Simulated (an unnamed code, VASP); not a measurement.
**MgF2: VASP beside the unnamed code**

```
Mg F
1.0
     0.00000    4.26757    4.26757
     4.26757    0.00000    4.26757
     4.26757    4.26757    0.00000
Mg F
2 4
Direct
  0.50000 0.50000 0.50000
  0.75000 0.75000 0.75000
  0.12500 0.62500 0.62500
  0.62500 0.12500 0.62500
  0.62500 0.62500 0.12500
  0.62500 0.62500 0.62500
```

Alike in both runs: task single point; functional PBE; k mesh 4 × 4 × 4; occupations gaussian, width 0.1 eV; no spin polarisation.

|  | VASP | unnamed code |
| --- | --- | --- |
| version | VASP 6.6.1 | unnamed code |
| potentials or method | VASP PAW PBE potentials, release 64 (Mg, F) | scalar-relativistic, plane waves, PAW |
| plane-wave cutoff (eV) | 520 | 420 |
| valence electrons in the cell | 32 | 48 |

```csv
,VASP,unnamed code,unnamed code less VASP
gap on the k mesh at the Fermi level (eV),6.56,6.58,+0.020
least direct gap on the mesh (eV),6.56,6.58,+0.021
pressure (GPa),2.0,2.2,+0.24
```

The two sets of potentials don't hold the same shells in valence.

A hybrid or GW would open this gap; PBE tends to underestimate it.

Cost of the runs:

- unnamed code: 3.5 s of wall time on 1 thread of an AMD EPYC 7R43 (Zen 3), started by `dft run input.yaml --threads 1 --pin off --max-ram 2048MiB --backend cpu --events-out ev --progress --plain --runs-dir out`.

Each time is that of a single run on a host shared with other jobs, which can slow it. A run may also have computed things that aren't shown. The unnamed code was a development build.
